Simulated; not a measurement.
# EuP in the antiNiAs structure

Method: PBE, scalar-relativistic; collinear spin; PAW, 420 eV, Γ-centred 10×10×6 mesh, 0.05 eV Gaussian smearing; PAW files: the program's generated set soft_2.

```
CELL_PARAMETERS angstrom
4.44057 0.00000 0.00000
-2.22028 3.84564 0.00000
0.00000 0.00000 5.91795
ATOMIC_POSITIONS crystal
Eu 0.33333 0.66667 0.25000
Eu 0.66667 0.33333 0.75000
P 0.00000 0.00000 0.00000
P 0.00000 0.00000 0.50000
```

The cell came from substitution into a structure type; no database entry of this phase was matched, which doesn't show that none exists.

The geometry is fixed. Moments are started on Eu in several ways. Signs follow the order of those atoms. q is the propagation vector of an order in a doubled cell, in units of this cell's reciprocal vectors; doubled cells take an equivalent mesh or are counted from a ferromagnetic run in the same cell, unless said otherwise. Energies count from the first row, the state in which the cell was relaxed.

The starts:
- ferromagnetic
- no spin polarisation
- antiferromagnetic in the cell, signs +-
- antiparallel, q = (0, 0, 1/2), signs ++--
- antiparallel, q = (0, 1/2, 0), signs ++--

(1) Which start ends lowest?

Answer:

(1) Lowest: ferromagnetic.

```
                                    start  largest typed moment (μB)  ΔE (meV/atom)  gap on the mesh (eV)  P (GPa)        final spin moments (μB)
                            ferromagnetic                      6.00*            0.0                 metal      0.0                        Eu 6.60
                     no spin polarisation                       0.00         3459.2                 metal     -5.3                           none
  antiferromagnetic in the cell, signs +-                      6.00*           15.7                 metal      0.5                 Eu 6.59, -6.59
antiparallel, q = (0, 0, 1/2), signs ++--                      6.00*            6.5                 metal      0.3  Eu 6.59, -6.59; P -0.09, 0.09
antiparallel, q = (0, 1/2, 0), signs ++--                      6.00*            8.7                 metal      0.5                 Eu 6.60, -6.60
```

A star marks runs that didn't start from the typed moments alone: the program put its own moment for the open shell in their place.

The program noted a lower state or an instability beside: antiferromagnetic in the cell, signs +-; antiparallel, q = (0, 0, 1/2), signs ++--; antiparallel, q = (0, 1/2, 0), signs ++--. The lower rows of the table may be what it saw.

The cell was relaxed in the state of the first row, and its shape doesn't suit: antiferromagnetic in the cell, signs +- (uneven stress of 1.1 GPa); antiparallel, q = (0, 1/2, 0), signs ++-- (uneven stress of 1.0 GPa).

The program marks the state without spin polarisation as possibly unstable.

Only orders that fit these small cells were tried, so the real crystal's order may be another.

Without a U the 4f levels of Eu lie too near the Fermi level, so their share of the states there, and what hangs on it, is overstated. No spin–orbit coupling, a notable omission for heavy elements. Site moments are of spin, integrated over atomic spheres. For an f⁶ shell, the formal count of Eu here, Hund's rules give L = S = 3 and J = 0, a non-magnetic ion. Spin-polarised DFT, with or without U, favours a large spin moment instead, a known failure, so moments and magnetic energies here aren't predictions.

A lower state of the open shells can't be excluded.

Time and hardware: 7 of the runs behind this (inputs of 4 to 8 atoms) took 26 s to 2.9 min of wall time each (median 54 s), on 2 threads of Arm Neoverse V2. Of these: PBE single point (5 runs, 4 to 8 atoms), 26 to 97 s each; PBE cell relaxation (4 atoms), 2.9 min. Launch command: `dft run input.yaml --threads 2 --pin off --max-ram 2662MiB --backend cpu --events-out ev --progress --plain --runs-dir out`. This isn't a like-for-like benchmark. The hosts were shared, and the program was a development build.
